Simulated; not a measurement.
## LiCl: phonon entropy and phonon heat capacity against temperature

All results are calculated. Harmonic vibrational free energy, entropy and heat capacity at constant volume, per atom, from the force constants of a q mesh, imaginary modes left out; plane waves with PAW datasets, Gamma-centred k mesh.

Structure of every row (space group P6_3mc, No. 186):
```
CELL_PARAMETERS angstrom
3.92840 0.00000 0.00000
-1.96420 3.40210 0.00000
0.00000 0.00000 6.28390
ATOMIC_POSITIONS crystal
Li 0.33333 0.66667 0.81555
Li 0.66667 0.33333 0.31555
Cl 0.66667 0.33333 0.93450
Cl 0.33333 0.66667 0.43450
```

Settings of every row: functional PBE; dispersion none; spin none; wave cutoff 420 eV; k mesh 6x6x4; occupations fixed; smearing width 0 eV; pressure 0 GPa; phonon method linear response; q mesh 2x2x1.

Limits: coarse q mesh; phonon interpolation lacks quadrupole term; the cell comes from a prototype or a list of computed structures and needn't be the stable phase.

| row | temperature (K) | phonon entropy (kB/atom) | phonon heat capacity (kB/atom) | phonon free energy (meV/atom) |
| --- | --- | --- | --- | --- |
| 1 | 200 | 2.483 | 2.383 | 21.3 |
| 2 | 300 | 3.517 | 2.689 | -4.7 |
| 3 | 400 | ? | ? | ? |
| 4 | 500 | 4.946 | 2.88 | -78.6 |
| 5 | 600 | 5.475 | 2.915 | -123.5 |
| 6 | 700 | 5.926 | 2.937 | -172.7 |
| 7 | 800 | 6.319 | 2.952 | -225.5 |
| 8 | 900 | 6.668 | 2.962 | -281.5 |
| 9 | 1000 | 6.98 | 2.969 | -340.3 |

Question: what phonon entropy and phonon heat capacity should row 3 give?

Worked fit of phonon entropy. Entropy rises as the heat capacity times the change of ln T, so take t = ln(T / 300 K). The shown rows have t = -0.4055, 0, 0.5108, 0.6931, 0.8473, 0.9808, 1.0986, 1.204. Least squares give phonon entropy = 3.5352 + 2.68028 × t + 0.15662 × t² kB/atom; a straight line predicts inner rows, each left out in turn, worse (root mean square 0.039 against 0.013 kB/atom). The rows lie off it by 0.009, -0.018, 0.001, 0.007, 0.007, 0.004, -0.001, -0.009 (root mean square 0.0087 kB/atom), a smooth pattern that one more power would take up: the form is only approximate. The slope at t = 0, 2.68 kB/atom, estimates the heat capacity at 300 K. The withheld row has t = 0.2877, so the fit gives 3.5352 + 2.68028 × (0.2877) + 0.15662 × (0.2877)² = 4.319 kB/atom.

The calculation gave 4.31 kB/atom. The fit lies 0.009 kB/atom (0.2 % of the column's range) above it; its largest miss of a shown row is 0.018 kB/atom.

Worked fit of phonon heat capacity. At high temperature a harmonic heat capacity falls short of its limit by a term in 1/T², so take t = (100 K / T)². The shown rows have t = 0.25, 0.11111, 0.04, 0.02778, 0.02041, 0.01562, 0.01235, 0.01. Least squares give phonon heat capacity = 2.9989 − 3.0562 × t + 2.372 × t² kB/atom; a straight line predicts inner rows, each left out in turn, worse (root mean square 0.013 against 0.0013 kB/atom). The rows lie off it by 0.000, 0.000, 0.000, -0.001, -0.001, 0.000, 0.000, 0.000. The constant, 2.9989 kB/atom, is to be held against the harmonic limit of 3 k_B an atom. The withheld row has t = 0.0625, so the fit gives 2.9989 − 3.0562 × (0.0625) + 2.372 × (0.0625)² = 2.817 kB/atom.

The calculation gave 2.817 kB/atom. The fit meets it to the printed digit.

The other values of row 3: phonon free energy -38.6 meV/atom.

Timing: the PBE phonon run behind this needed 67 s on one thread of Arm Neoverse V2, with a peak memory of 0.52 GiB. Launch command: `dft run input.yaml --threads 1 --pin off --max-ram 2560MiB --backend cpu --events-out ev --progress --plain --runs-dir out`. The host was shared, so the time is rough. The program was a development build.
